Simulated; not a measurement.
## Be started on a Ga site in zincblende GaP, 64 atoms, charge +1

Level of theory: DFT, PBEsol, PAW, plane waves.

Command:

```sh
dft run in.yaml --threads 8 --pin off --max-ram 118750MiB --runs-dir r --events-out ev --progress --plain --backend cuda --devices 0, --max-vram 170GiB
```

The input less its lattice and atoms (starting moments on atoms near the defect: 2 μB in all):

```yaml
crystal:
  symmetry: { detect: false }
kpoints:
  mp_grid: { grid: [1, 1, 1], shift: [0.25, 0.25, 0.25] }
hamiltonian:
  xc: pbesol
total_charge: 1
magnetization:
  spin_polarized: true
scf:
  occupations: { method: fermi_dirac, width: 0.01 }
relax:
  f_tol: 0.03
  max_steps: 80
  escape_saddle: false
  adjacent_minimum: "off"
output:
  forces: true
  eigenvalues: true
  populations: true
  charged_corrections: { epsilon: 11.1 }
```

Start:

```
Ga Be P
1.0
    10.87698    0.00000    0.00000
     0.00000   10.87698    0.00000
     0.00000    0.00000   10.87698
Ga Be P
31 1 32
Cartesian
  0.0236 0.0526 0.0093
  0.0011 0.0128 5.4491
  0.0183 5.4473 0.0352
  0.0248 5.4591 5.4652
  5.4607 0.0056 0.0207
  5.4652 0.0228 5.4675
  5.4212 5.4518 0.0171
  2.7237 2.7161 10.8322
  2.7314 2.7121 5.4305
  2.6866 8.1321 0.0049
  2.7059 8.1579 5.4460
  8.1855 2.7194 0.0254
  8.1601 2.7322 5.4524
  8.1600 8.1420 10.8592
  8.1573 8.1594 5.4285
  2.7227 10.8678 2.7273
  2.7215 0.0188 8.1623
  2.7019 5.4422 2.7154
  2.7178 5.4029 8.1588
  8.1423 10.8644 2.7241
  8.1422 0.0658 8.1510
  8.1582 5.4563 2.7155
  8.1702 5.4138 8.1633
  0.0165 2.6996 2.7040
  10.8672 2.7268 8.1624
  0.0162 8.1455 2.7315
  10.8734 8.1374 8.1887
  5.4387 2.7250 2.7141
  5.4117 2.7301 8.1405
  5.4188 8.1611 2.7302
  5.4164 8.1696 8.1826
  5.4763 5.4035 5.3929
  1.3538 1.3690 1.3526
  1.3547 1.3657 6.8381
  1.3296 6.7905 1.4117
  1.4127 6.8180 6.7910
  6.8130 1.3211 1.3815
  6.7961 1.3400 6.7814
  6.8167 6.8189 1.3926
  6.8031 6.8072 6.8081
  4.0668 4.0711 1.3700
  4.0966 4.0644 6.8163
  4.0882 9.5337 1.3722
  4.0650 9.5243 6.8037
  9.5040 4.0922 1.3471
  9.5536 4.0947 6.8142
  9.5546 9.4966 1.3384
  9.5043 9.5324 6.7881
  4.0716 1.3202 4.0913
  4.0674 1.3588 9.5120
  4.0979 6.8005 4.0746
  4.0684 6.7991 9.4805
  9.5593 1.3817 4.1235
  9.5215 1.3395 9.5203
  9.4999 6.7868 4.0832
  9.5110 6.7911 9.5070
  1.3582 4.0772 4.0516
  1.3401 4.0922 9.5188
  1.3564 9.5367 4.1170
  1.3518 9.5111 9.5115
  6.8137 4.1022 4.0805
  6.7983 4.0621 9.4804
  6.8167 9.5369 4.0567
  6.8112 9.4995 9.5207
```

Steps:

| step | energy less the first (eV) | largest force component (eV/Å) |
| --- | --- | --- |
| start | 0.000 | 1.126 |
| 1 | -0.801 | 0.370 |
| 2 | -0.859 | 0.093 |
| 3 | -0.866 | 0.013 |

A structure on the way, about -0.80 eV from the start:

```
Ga Be P
1.0
    10.87698    0.00000    0.00000
     0.00000   10.87698    0.00000
     0.00000    0.00000   10.87698
Ga Be P
31 1 32
Direct
  0.00075 0.00199 0.00110
  0.99974 0.99992 0.50001
  0.00124 0.50074 0.00194
  0.00043 0.50041 0.50135
  0.50176 0.00019 0.00216
  0.50186 0.00171 0.50149
  0.50062 0.50067 0.00131
  0.25230 0.25062 0.99828
  0.25434 0.25350 0.50187
  0.24998 0.74922 0.99980
  0.25250 0.74709 0.49965
  0.75115 0.25167 0.00150
  0.74766 0.25358 0.49806
  0.74960 0.74979 0.99868
  0.74630 0.74588 0.50260
  0.25213 0.99924 0.25168
  0.25206 0.00101 0.74902
  0.25351 0.50206 0.25377
  0.25389 0.49746 0.74696
  0.74694 0.99919 0.25165
  0.74928 0.00174 0.74900
  0.74678 0.49943 0.25375
  0.74656 0.50147 0.74706
  0.00144 0.25000 0.25105
  0.00047 0.25131 0.74918
  0.00061 0.74888 0.25047
  0.99909 0.74936 0.75142
  0.50215 0.25474 0.25371
  0.49731 0.25540 0.74622
  0.49742 0.74651 0.25437
  0.50141 0.74637 0.74792
  0.50108 0.50150 0.50106
  0.12549 0.12526 0.12516
  0.12582 0.12545 0.62476
  0.12614 0.62378 0.12754
  0.12693 0.62500 0.62437
  0.62460 0.12581 0.12680
  0.62482 0.12598 0.62453
  0.62565 0.62566 0.12694
  0.61500 0.61527 0.61570
  0.37560 0.37543 0.12613
  0.38371 0.38320 0.61693
  0.37615 0.87372 0.12630
  0.37633 0.87368 0.62443
  0.87388 0.37627 0.12618
  0.87421 0.37564 0.62545
  0.87484 0.87436 0.12519
  0.87363 0.87372 0.62285
  0.37559 0.12560 0.37595
  0.37669 0.12545 0.87407
  0.38321 0.61732 0.38360
  0.37558 0.62391 0.87358
  0.87514 0.12554 0.37609
  0.87475 0.12469 0.87449
  0.87329 0.62422 0.37584
  0.87371 0.62320 0.87389
  0.12676 0.37555 0.37504
  0.12600 0.37652 0.87436
  0.12574 0.87397 0.37659
  0.12524 0.87499 0.87416
  0.61724 0.38399 0.38388
  0.62480 0.37475 0.87302
  0.62465 0.87323 0.37567
  0.62338 0.87359 0.87400
```

End:

```xyz
64
Lattice="10.8770 0.0000 0.0000 0.0000 10.8770 0.0000 0.0000 0.0000 10.8770" Properties=species:S:1:pos:R:3 pbc="T T T"
Ga    0.0073    0.0071    0.0105
Ga    0.0048    0.0038    5.4485
Ga    0.0052    5.4459    0.0065
Ga    0.0058    5.4437    5.4455
Ga    5.4479    0.0032    0.0074
Ga    5.4459    0.0037    5.4464
Ga    5.4452    5.4430    0.0068
Ga    2.7318    2.7307    0.0095
Ga    2.7630    2.7614    5.4735
Ga    2.7282    8.1611    0.0054
Ga    2.7598    8.1283    5.4244
Ga    8.1625    2.7267    0.0058
Ga    8.1301    2.7574    5.4241
Ga    8.1609    8.1588    0.0005
Ga    8.1213    8.1181    5.4673
Ga    2.7325    0.0071    2.7340
Ga    2.7288    0.0046    8.1633
Ga    2.7633    5.4707    2.7645
Ga    2.7596    5.4230    8.1297
Ga    8.1605    0.0042    2.7297
Ga    8.1601   10.8758    8.1606
Ga    8.1290    5.4225    2.7597
Ga    8.1195    5.4645    8.1204
Ga    0.0086    2.7311    2.7334
Ga    0.0057    2.7276    8.1632
Ga    0.0057    8.1614    2.7291
Ga    0.0015    8.1590    8.1614
Ga    5.4717    2.7622    2.7650
Ga    5.4237    2.7575    8.1310
Ga    5.4237    8.1274    2.7598
Ga    5.4670    8.1186    8.1211
Be    5.4337    5.4324    5.4349
P     1.3630    1.3612    1.3643
P     1.3698    1.3684    6.7951
P     1.3705    6.7933    1.3707
P     1.3656    6.7968    6.7980
P     6.7942    1.3694    1.3705
P     6.7985    1.3645    6.7985
P     6.7981    6.7963    1.3663
P     6.6925    6.6910    6.6930
P     4.0829    4.0809    1.3720
P     4.1688    4.1668    6.7194
P     4.0830    9.5074    1.3699
P     4.0795    9.5078    6.7974
P     9.5093    4.0814    1.3701
P     9.5091    4.0778    6.7970
P     9.5151    9.5147    1.3594
P     9.5031    9.5007    6.7891
P     4.0831    1.3694    4.0840
P     4.0835    1.3676    9.5109
P     4.1691    6.7162    4.1694
P     4.0799    6.7951    9.5102
P     9.5096    1.3675    4.0834
P     9.5162    1.3561    9.5164
P     9.5099    6.7952    4.0799
P     9.5029    6.7853    9.5031
P     1.3708    4.0811    4.0842
P     1.3698    4.0817    9.5102
P     1.3697    9.5081    4.0839
P     1.3578    9.5151    9.5170
P     6.7186    4.1672    4.1696
P     6.7968    4.0775    9.5108
P     6.7968    9.5070    4.0804
P     6.7879    9.5012    9.5034
```

The run converged.

Time: 4.3 s of wall time on one NVIDIA GB200 with 8 processor threads, on a host shared with other runs; peak host memory 2 GiB.

How much energy did the relaxation gain, and which atom moved most?

0.87 eV in 3 steps, from a start with small random displacements; atom 40 (P) moved 0.20 Å, the median atom 0.04 Å (drift of the whole cell removed).

The moment started at 2 μB and ended at 1.7 μB; no other spin state is shown. The one k point has no symmetry partners, which can distort the end along one axis.
